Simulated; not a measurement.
Zn₃F: from a trial structure to a relaxed crystal

Theory: DFT PBE, scalar-relativistic, plane waves, PAW. Cutoff 420 eV, Γ-centred k mesh, Gaussian smearing, no spin polarisation in the final step.

The start puts Zn₃F on the Li3N structure type (P6/mmm, No. 191), with F in place of N, Zn in place of Li, at a guessed volume.

```yaml
crystal:
  lattice:
    - [3.92570, 0.00000, 0.00000]
    - [-1.96285, 3.39975, 0.00000]
    - [0.00000, 0.00000, 4.14317]
  atoms:
    - { symbol: Zn, position: [0.00000, 0.00000, 0.50000] }
    - { symbol: Zn, position: [0.33333, 0.66667, 0.00000] }
    - { symbol: Zn, position: [0.66667, 0.33333, 0.00000] }
    - { symbol: F, position: [0.00000, 0.00000, 0.00000] }
```

Cell and atoms relax at zero pressure; the relaxation can't lower the symmetry of the start. After a coarse first stage the cell is made exact in the group found at 0.06 Å.

The zero of energy is the elements' standard structures at the same level (F₂ as a molecule); no fitted shifts are applied.

Q: What does it relax into?

A: It keeps P6/mmm (No. 191). The result has the Li3N structure. Conventional cell: a = 4.836 Å, c = 3.917 Å. Zn on Wyckoff site b (1 atom of the primitive cell) has 2 F at 1.96 Å; around Zn on Wyckoff site c (2 atoms of the primitive cell) lie 3 F at 2.79 Å and 3 Zn at 2.79 Å; around F lie 2 Zn at 1.96 Å.

```xyz
4
Lattice="4.8364 0.0000 0.0000 -2.4182 4.1884 0.0000 0.0000 0.0000 3.9167" Properties=species:S:1:pos:R:3 pbc="T T T"
Zn    0.0000    0.0000    1.9584
Zn    0.0000    2.7923    0.0000
Zn    2.4182    1.3961    0.0000
F     0.0000    0.0000    0.0000
```

Q: What are its volume, energy, density and gap?

A: The volume per atom is 19.84 Å³, the density is 4.50 g/cm³ and the energy over the elements is -0.14 eV/atom. The gap on the 12×12×12 mesh is 0 eV (a metal).

The final run used a 12×12×12 mesh on its 4-atom cell and 0.10 eV smearing. For metals, differences of a few meV/atom aren't resolved. A structure relaxed within its symmetry needn't be a true minimum.

Cost: 3 runs of about 2.3 core-minutes in all, on Arm Neoverse V2 (shared hosts).